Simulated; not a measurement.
The following input was run with an electronic-structure code.

```yaml
crystal:
  lattice:
    - [2.48216, 0.0, 0.0]
    - [-1.24108, 2.1496136163, 0.0]
    - [0.0, 0.0, 32.0]
  atoms:
    - { symbol: C, position: [0.3333333333, 0.6666666667, 0.5079166667] }
    - { symbol: C, position: [0.6666666667, 0.3333333333, 0.4920833333] }
    - { symbol: H, position: [0.3333333333, 0.6666666667, 0.5413541667] }
    - { symbol: H, position: [0.6666666667, 0.3333333333, 0.4586458333] }
  periodic: [true, true, false]
basis:
  ecutwfc: 420
kpoints:
  mp_grid: { grid: [9, 9, 1] }
hamiltonian:
  xc: pbe
  dispersion: d3bj
scf:
  occupations: { method: gaussian, width: 0.1 }
output:
  forces: true
  stress: true
  eigenvalues: true
relax:
  adjacent_minimum: "off"
  f_tol: 0.05
  max_steps: 80
  cell: { stress_2d_tol: 0.02 }
```

It can be run as
```bash
dft run input.yaml --threads 1 --pin off --backend cpu --events-out ev --progress --plain --runs-dir out  # memory cap (--max-ram) not shown
```

All numbers below come from an electronic-structure code, DFT PBE+D3(BJ), scalar-relativistic, plane waves, PAW.

Abridged output (iterations and final results):

```
SCF iter   1: F=—  HF=-534.189948 eV  |F-HF|=—  |Δ(HF+E_count)|=         —  Δρ=1.63e-3  dr2=1.86e-2  ethr=1.77e-3  ⟨swp⟩=8.3  Hψ=1031  notcnv=0
SCF iter   2: F=—  HF=-534.188056 eV  |F-HF|=—  |Δ(HF+E_count)|=   1.89e-3  Δρ=1.30e-3  dr2=2.87e-3  ethr=1.86e-4  ⟨swp⟩=2.3  Hψ=271  notcnv=0
SCF iter   3: F=—  HF=-534.188442 eV  |F-HF|=—  |Δ(HF+E_count)|=   3.86e-4  Δρ=3.07e-4  dr2=2.80e-4  ethr=2.87e-5  ⟨swp⟩=2.5  Hψ=153  notcnv=0
SCF iter   4: F=—  HF=-534.188560 eV  |F-HF|=—  |Δ(HF+E_count)|=   1.18e-4  Δρ=6.80e-5  dr2=4.13e-6  ethr=2.80e-6  ⟨swp⟩=2.7  Hψ=195  notcnv=0
SCF iter   5: F=—  HF=-534.188577 eV  |F-HF|=—  |Δ(HF+E_count)|=   1.66e-5  Δρ=1.07e-5  dr2=2.07e-7  ethr=4.13e-8  ⟨swp⟩=2.8  Hψ=180  notcnv=0
SCF iter   6: F=-534.188577 eV  HF=-534.188577 eV  |F-HF|=1.83e-9  |Δ(HF+E_count)|=   4.82e-8  Δρ=2.89e-6  dr2=8.22e-9  ethr=1.00e-9  ⟨swp⟩=11.4  Hψ=774  notcnv=0
SCF iter   7: F=-534.188577 eV  HF=-534.188577 eV  |F-HF|=4.65e-11  |Δ(HF+E_count)|=  3.38e-10  Δρ=2.27e-7  dr2=1.14e-10  ethr=8.22e-11  ⟨swp⟩=2.8  Hψ=446  notcnv=0
SCF iter   8: F=-534.188577 eV  HF=-534.188577 eV  |F-HF|=4.66e-12  |Δ(HF+E_count)|=  7.62e-12  Δρ=2.08e-8  dr2=2.27e-13  ethr=1.14e-12  ⟨swp⟩=1.2  Hψ=310  notcnv=0
SCF 1 converged in 8 iterations: F = -534.188577 eV  dr2 = 2.27e-13
relax step   1: F+E_penalty+E_count = -534.18857656 eV  Δ(F+E_penalty+E_count) = +0.000e0 eV  max|allowed force component| = 2.308e0 eV/Å  Δτ_max = 0.0000 Å  P = +5.360 N/m  Ω = 170.742 Å³  fix = [c, alpha, beta]  reactions: c +0.000 N/m (8 SCF iters, dr2 threshold 1.00e-7 eV, accepted)
Crystal: 4 atoms, lattice volume = 176.750 Å³
Basis set: ecut = 420 eV, 3485 PW (Γ), exchange–correlation on 36×36×432 points (8 copies of the dense FFT grid, shifted against one another)
Initial density: handed on by an earlier stage of this run
Initial wavefunctions: those handed on with the density
SCF iter   1: F=—  HF=-534.291445 eV  |F-HF|=—  |Δ(HF+E_count)|=         —  Δρ=3.61e-3  dr2=3.17e-2  ethr=3.16e-4  ⟨swp⟩=1.6  Hψ=829  notcnv=0
SCF iter   2: F=—  HF=-534.281712 eV  |F-HF|=—  |Δ(HF+E_count)|=   9.73e-3  Δρ=1.57e-3  dr2=2.30e-3  ethr=3.16e-4  ⟨swp⟩=2.8  Hψ=252  notcnv=0
SCF iter   3: F=—  HF=-534.281284 eV  |F-HF|=—  |Δ(HF+E_count)|=   4.28e-4  Δρ=5.82e-4  dr2=2.87e-4  ethr=2.30e-5  ⟨swp⟩=2.4  Hψ=178  notcnv=0
SCF iter   4: F=—  HF=-534.281294 eV  |F-HF|=—  |Δ(HF+E_count)|=   1.08e-5  Δρ=1.12e-4  dr2=8.43e-6  ethr=2.87e-6  ⟨swp⟩=2.3  Hψ=161  notcnv=0
SCF iter   5: F=-534.281298 eV  HF=-534.281298 eV  |F-HF|=4.96e-8  |Δ(HF+E_count)|=   3.63e-6  Δρ=9.90e-6  dr2=1.14e-7  ethr=4.00e-9  ⟨swp⟩=10.2  Hψ=882  notcnv=0
SCF iter   6: F=-534.281298 eV  HF=-534.281298 eV  |F-HF|=1.40e-10  |Δ(HF+E_count)|=   3.29e-8  Δρ=1.35e-6  dr2=2.53e-9  ethr=1.14e-9  ⟨swp⟩=3.0  Hψ=423  notcnv=0
SCF iter   7: F=-534.281298 eV  HF=-534.281298 eV  |F-HF|=2.27e-13  |Δ(HF+E_count)|=  7.26e-10  Δρ=1.30e-7  dr2=1.22e-11  ethr=2.53e-11  ⟨swp⟩=1.8  Hψ=381  notcnv=0
SCF 2 converged in 7 iterations: F = -534.281298 eV  dr2 = 1.22e-11
relax step   2: F+E_penalty+E_count = -534.28129799 eV  Δ(F+E_penalty+E_count) = -9.272e-2 eV  max|allowed force component| = 4.980e-1 eV/Å  Δτ_max = 0.0256 Å  P = +0.786 N/m  Ω = 176.750 Å³  energy of the carried Pulay correction = -3.481e-3 eV  fix = [c, alpha, beta]  reactions: c +0.000 N/m (7 SCF iters, dr2 threshold 4.00e-7 eV, accepted)
Crystal: 4 atoms, lattice volume = 177.402 Å³
Basis set: ecut = 420 eV, 3509 PW (Γ), exchange–correlation on 36×36×432 points (8 copies of the dense FFT grid, shifted against one another)
SCF iter   1: F=—  HF=-534.291382 eV  |F-HF|=—  |Δ(HF+E_count)|=         —  Δρ=2.10e-3  dr2=5.77e-3  ethr=6.33e-5  ⟨swp⟩=2.2  Hψ=792  notcnv=0
SCF iter   2: F=—  HF=-534.289762 eV  |F-HF|=—  |Δ(HF+E_count)|=   1.62e-3  Δρ=5.84e-4  dr2=3.77e-4  ethr=5.77e-5  ⟨swp⟩=2.2  Hψ=155  notcnv=0
SCF iter   3: F=—  HF=-534.289698 eV  |F-HF|=—  |Δ(HF+E_count)|=   6.46e-5  Δρ=2.89e-4  dr2=5.73e-5  ethr=3.77e-6  ⟨swp⟩=2.9  Hψ=190  notcnv=0
SCF iter   4: F=—  HF=-534.289702 eV  |F-HF|=—  |Δ(HF+E_count)|=   3.97e-6  Δρ=3.66e-5  dr2=9.08e-7  ethr=5.73e-7  ⟨swp⟩=2.2  Hψ=165  notcnv=0
SCF iter   5: F=-534.289702 eV  HF=-534.289702 eV  |F-HF|=1.70e-8  |Δ(HF+E_count)|=   6.41e-7  Δρ=4.03e-6  dr2=3.14e-8  ethr=4.00e-9  ⟨swp⟩=11.3  Hψ=780  notcnv=0
SCF iter   6: F=-534.289702 eV  HF=-534.289702 eV  |F-HF|=3.98e-11  |Δ(HF+E_count)|=   4.51e-9  Δρ=3.59e-7  dr2=1.02e-10  ethr=3.14e-10  ⟨swp⟩=2.2  Hψ=374  notcnv=0
SCF 3 converged in 6 iterations: F = -534.289702 eV  dr2 = 1.02e-10
relax step   3: F+E_penalty+E_count = -534.28970239 eV  Δ(F+E_penalty+E_count) = -8.404e-3 eV  max|allowed force component| = 2.179e-2 eV/Å  Δτ_max = 0.0178 Å  P = +0.143 N/m  Ω = 177.402 Å³  energy of the carried Pulay correction = -3.851e-3 eV  fix = [c, alpha, beta]  reactions: c +0.000 N/m (6 SCF iters, dr2 threshold 4.00e-7 eV, accepted)
Crystal: 4 atoms, lattice volume = 177.568 Å³
SCF iter   1: F=—  HF=-534.289654 eV  |F-HF|=—  |Δ(HF+E_count)|=         —  Δρ=7.34e-5  dr2=1.37e-5  ethr=1.40e-7  ⟨swp⟩=2.8  Hψ=792  notcnv=0
SCF iter   2: F=—  HF=-534.289643 eV  |F-HF|=—  |Δ(HF+E_count)|=   1.13e-5  Δρ=3.78e-5  dr2=1.24e-6  ethr=1.37e-7  ⟨swp⟩=2.2  Hψ=160  notcnv=0
SCF iter   3: F=—  HF=-534.289643 eV  |F-HF|=—  |Δ(HF+E_count)|=   1.21e-7  Δρ=1.49e-5  dr2=1.82e-7  ethr=1.24e-8  ⟨swp⟩=2.2  Hψ=157  notcnv=0
SCF iter   4: F=—  HF=-534.289643 eV  |F-HF|=—  |Δ(HF+E_count)|=   2.71e-8  Δρ=6.52e-6  dr2=3.40e-8  ethr=3.20e-10  ⟨swp⟩=8.0  Hψ=641  notcnv=0
SCF iter   5: F=-534.289643 eV  HF=-534.289643 eV  |F-HF|=6.93e-11  |Δ(HF+E_count)|=   5.64e-9  Δρ=1.43e-6  dr2=1.79e-9  ethr=3.20e-10  ⟨swp⟩=5.0  Hψ=428  notcnv=0
SCF iter   6: F=-534.289643 eV  HF=-534.289643 eV  |F-HF|=2.40e-11  |Δ(HF+E_count)|=  6.74e-11  Δρ=1.62e-7  dr2=2.27e-11  ethr=1.79e-11  ⟨swp⟩=2.1  Hψ=347  notcnv=0
SCF 4 converged in 6 iterations: F = -534.289643 eV  dr2 = 2.27e-11
relax step   4: F+E_penalty+E_count = -534.28964286 eV  Δ(F+E_penalty+E_count) = +5.953e-5 eV  max|allowed force component| = 3.980e-3 eV/Å  Δτ_max = 0.0004 Å  P = +0.022 N/m  Ω = 177.568 Å³  energy of the carried Pulay correction = -3.945e-3 eV  fix = [c, alpha, beta]  reactions: c +0.000 N/m (6 SCF iters, dr2 threshold 3.20e-8 eV, accepted)
Crystal: 4 atoms, lattice volume = 177.591 Å³
SCF iter   1: F=—  HF=-534.289638 eV  |F-HF|=—  |Δ(HF+E_count)|=         —  Δρ=1.14e-5  dr2=2.54e-7  ethr=2.45e-9  ⟨swp⟩=2.7  Hψ=792  notcnv=0
SCF iter   2: F=—  HF=-534.289631 eV  |F-HF|=—  |Δ(HF+E_count)|=   7.40e-6  Δρ=4.69e-6  dr2=2.37e-8  ethr=2.45e-9  ⟨swp⟩=2.3  Hψ=163  notcnv=0
SCF iter   3: F=—  HF=-534.289631 eV  |F-HF|=—  |Δ(HF+E_count)|=   1.84e-9  Δρ=1.89e-6  dr2=3.30e-9  ethr=2.37e-10  ⟨swp⟩=2.4  Hψ=159  notcnv=0
SCF iter   4: F=-534.289631 eV  HF=-534.289631 eV  |F-HF|=3.48e-11  |Δ(HF+E_count)|=  4.77e-10  Δρ=2.10e-7  dr2=2.47e-11  ethr=7.41e-12  ⟨swp⟩=6.6  Hψ=528  notcnv=0
SCF 5 converged in 4 iterations: F = -534.289631 eV  dr2 = 2.47e-11
relax step   5: F+E_penalty+E_count = -534.28963071 eV  Δ(F+E_penalty+E_count) = +1.215e-5 eV  max|allowed force component| = 1.351e-3 eV/Å  Δτ_max = 0.0000 Å  P = +0.003 N/m  Ω = 177.591 Å³  energy of the carried Pulay correction = -3.958e-3 eV  fix = [c, alpha, beta]  reactions: c +0.000 N/m (4 SCF iters, dr2 threshold 7.41e-10 eV, accepted)
Initial wavefunctions: pseudopotential atomic-orbital guess (no wavefunctions were taken with the density)
SCF iter   1: F=—  HF=-534.292972 eV  |F-HF|=—  |Δ(HF+E_count)|=         —  Δρ=1.53e-4  dr2=3.59e-6  ethr=2.98e-7  ⟨swp⟩=5.0  Hψ=1455  notcnv=0
SCF iter   2: F=—  HF=-534.293793 eV  |F-HF|=—  |Δ(HF+E_count)|=   8.21e-4  Δρ=7.66e-5  dr2=8.22e-7  ethr=3.59e-8  ⟨swp⟩=2.8  Hψ=172  notcnv=0
SCF iter   3: F=—  HF=-534.294253 eV  |F-HF|=—  |Δ(HF+E_count)|=   4.60e-4  Δρ=7.05e-6  dr2=5.13e-8  ethr=8.22e-9  ⟨swp⟩=2.8  Hψ=194  notcnv=0
SCF iter   4: F=—  HF=-534.294260 eV  |F-HF|=—  |Δ(HF+E_count)|=   7.78e-6  Δρ=1.49e-6  dr2=2.32e-9  ethr=5.13e-10  ⟨swp⟩=3.1  Hψ=212  notcnv=0
SCF iter   5: F=—  HF=-534.294261 eV  |F-HF|=—  |Δ(HF+E_count)|=   4.48e-7  Δρ=3.20e-7  dr2=6.91e-11  ethr=2.32e-11  ⟨swp⟩=2.8  Hψ=187  notcnv=0
SCF iter   6: F=-534.294261 eV  HF=-534.294261 eV  |F-HF|=5.74e-11  |Δ(HF+E_count)|=   3.50e-8  Δρ=6.13e-8  dr2=1.91e-12  ethr=1.00e-12  ⟨swp⟩=10.8  Hψ=874  notcnv=0
SCF 6 converged in 6 iterations: F = -534.294261 eV  dr2 = 1.91e-12
Crystal: 4 atoms, lattice volume = 177.748 Å³
Basis set: ecut = 420 eV, 3533 PW (Γ), exchange–correlation on 36×36×432 points (8 copies of the dense FFT grid, shifted against one another)
SCF iter   1: F=—  HF=-534.294204 eV  |F-HF|=—  |Δ(HF+E_count)|=         —  Δρ=7.41e-5  dr2=1.25e-5  ethr=1.21e-7  ⟨swp⟩=2.5  Hψ=778  notcnv=0
SCF iter   2: F=—  HF=-534.294193 eV  |F-HF|=—  |Δ(HF+E_count)|=   1.10e-5  Δρ=3.14e-5  dr2=1.07e-6  ethr=1.21e-7  ⟨swp⟩=2.2  Hψ=159  notcnv=0
SCF iter   3: F=—  HF=-534.294193 eV  |F-HF|=—  |Δ(HF+E_count)|=   1.02e-7  Δρ=1.27e-5  dr2=1.51e-7  ethr=1.07e-8  ⟨swp⟩=2.4  Hψ=163  notcnv=0
SCF iter   4: F=—  HF=-534.294193 eV  |F-HF|=—  |Δ(HF+E_count)|=   1.95e-8  Δρ=5.64e-6  dr2=2.94e-8  ethr=2.61e-10  ⟨swp⟩=7.8  Hψ=613  notcnv=0
SCF iter   5: F=-534.294193 eV  HF=-534.294193 eV  |F-HF|=5.68e-11  |Δ(HF+E_count)|=   2.99e-9  Δρ=1.25e-6  dr2=1.55e-9  ethr=2.61e-10  ⟨swp⟩=5.2  Hψ=454  notcnv=0
SCF 7 converged in 5 iterations: F = -534.294193 eV  dr2 = 1.55e-9
relax step   7: F+E_penalty+E_count = -534.29419331 eV  Δ(F+E_penalty+E_count) = +6.761e-5 eV  max|allowed force component| = 1.235e-4 eV/Å  Δτ_max = 0.0001 Å  P = +0.006 N/m  Ω = 177.748 Å³  energy of the carried Pulay correction = -8.847e-5 eV  fix = [c, alpha, beta]  reactions: c +0.000 N/m (5 SCF iters, dr2 threshold 2.61e-8 eV, accepted)
SCF iter   1: F=—  HF=-534.294101 eV  |F-HF|=—  |Δ(HF+E_count)|=         —  Δρ=1.90e-5  dr2=1.55e-8  ethr=4.04e-7  ⟨swp⟩=4.8  Hψ=1444  notcnv=0
SCF iter   2: F=—  HF=-534.294201 eV  |F-HF|=—  |Δ(HF+E_count)|=   1.00e-4  Δρ=9.50e-6  dr2=3.99e-9  ethr=1.55e-10  ⟨swp⟩=3.7  Hψ=228  notcnv=0
SCF iter   3: F=—  HF=-534.294275 eV  |F-HF|=—  |Δ(HF+E_count)|=   7.35e-5  Δρ=4.91e-7  dr2=4.43e-10  ethr=3.99e-11  ⟨swp⟩=3.5  Hψ=205  notcnv=0
SCF iter   4: F=—  HF=-534.294275 eV  |F-HF|=—  |Δ(HF+E_count)|=   4.32e-7  Δρ=8.47e-8  dr2=2.60e-11  ethr=4.43e-12  ⟨swp⟩=2.8  Hψ=185  notcnv=0
SCF iter   5: F=-534.294275 eV  HF=-534.294275 eV  |F-HF|=2.20e-8  |Δ(HF+E_count)|=   1.17e-8  Δρ=3.81e-8  dr2=2.71e-12  ethr=1.00e-12  ⟨swp⟩=13.7  Hψ=810  notcnv=0
SCF iter   6: F=-534.294275 eV  HF=-534.294275 eV  |F-HF|=5.20e-10  |Δ(HF+E_count)|=   2.15e-8  Δρ=4.49e-9  dr2=2.76e-14  ethr=1.00e-12  ⟨swp⟩=7.2  Hψ=602  notcnv=0
SCF 8 converged in 6 iterations: F = -534.294275 eV  dr2 = 2.76e-14
SCF converged after 6 iterations
an eigenvalue changed by more than its tolerance at an iteration that met the thresholds in force, so the SCF went on 1 time: the last check found none over its tolerance
Free energy (F): -534.294275 eV
Harris-Foulkes:  -534.294275 eV  (|F-HF|=5.20e-10)
Internal energy: -534.294275 eV  (E = F + TS)
E sigma→0 (E₀):  -534.294275 eV
Fermi energy:    -2.996921 eV
--- Per-component energies (eV) ---
  E_band       = -117.005424
  E_kinetic    = 211.716977
  E_local      = -11855.428424  (includes V_loc(G=0)·N_el)
  E_nonlocal   = 56.987384
  E_hartree    = 5814.178100
  E_xc         = -115.216810
  E_vxc        = -143.762004  (∫ρ·V_xc dr)
  E_paw        = -199.694805  (= ΣΔE_a)
  E_vpaw       = -14.872895  (= ΣTr[D̂ρ^β])
  E_aug_tail   = -0.002667  (compensation charges beyond the density's cutoff)
  E_ewald      = 5553.427608
  E_disp       = -0.261637  (pairwise vdW)
  E_smearing   =  0.000000  (= −TS)
--- Forces (eV/Å), atoms counted from 1 ---
  atom   1  C      0.00000000     0.00000000     0.00003365
  atom   2  C      0.00000000     0.00000000    -0.00003365
  atom   3  H      0.00000000     0.00000000     0.00006291
  atom   4  H      0.00000000     0.00000000    -0.00006291
--- 2D stress c σ (N/m, compression-positive) ---
        0.007129       0.000000       0.000000
        0.000000       0.007129       0.000000
        0.000000       0.000000       0.000000
  P = ½ c Tr σ = 0.0071 N/m
--- Band table (eV; the first three rows and the last of 12) ---
  k-point 0: bands = ["-22.2377", "-14.4769", "-7.6061", "-4.7154", "-4.7154", "-1.2805 (-1.2805°)", "-0.3512 (-0.3523°)", "0.2080", "0.3389"]
  k-point 1: bands = ["-21.9478", "-14.2145", "-7.4849", "-6.0151", "-5.2601", "-0.9080 (-0.9080°)", "-0.0472 (-0.0477°)", "0.5931", "0.7008"]
  k-point 2: bands = ["-21.0856", "-13.4881", "-8.7751", "-7.1954", "-6.3466", "0.1839 (0.1839°)", "0.6946 (0.6946°)", "1.7454", "1.7746"]
  k-point 11: bands = ["-15.5695", "-15.5695", "-12.0101", "-8.7870", "-8.7870", "3.3614", "5.4707", "5.4707", "7.6016"]
  ° read free of the cell's end (the report's vacuum.weakly_bound_levels)
--- Relaxed structure (6 steps of the walk, 6 accepted, 2 SCFs on fresh bases) ---
  F+E_penalty+E_count = -534.29427546 eV   max|allowed force component| = 6.291e-5 eV/Å   (the final SCF, on the basis selected at the relaxed cell)
  cell:  # Å, volume = 177.7483 Å³
    - [2.53257538, 0.0, 0.0]
    - [-1.26628769, 2.19327462, 0.0]
    - [0.0, 0.0, 32.0]
  atoms:
    - { symbol: C, position: [0.33333333, 0.66666666, 0.50716462] }
    - { symbol: C, position: [0.66666666, 0.33333333, 0.49283537] }
    - { symbol: H, position: [0.33333333, 0.66666666, 0.54181785] }
    - { symbol: H, position: [0.66666666, 0.33333333, 0.45818214] }
```

The relaxation met its thresholds.

The k mesh is coarse.

A run of the PBE+D3(BJ) cell relaxation behind this (4 atoms in its input) took 14 s on one thread (processor not recorded). The program was a development build.
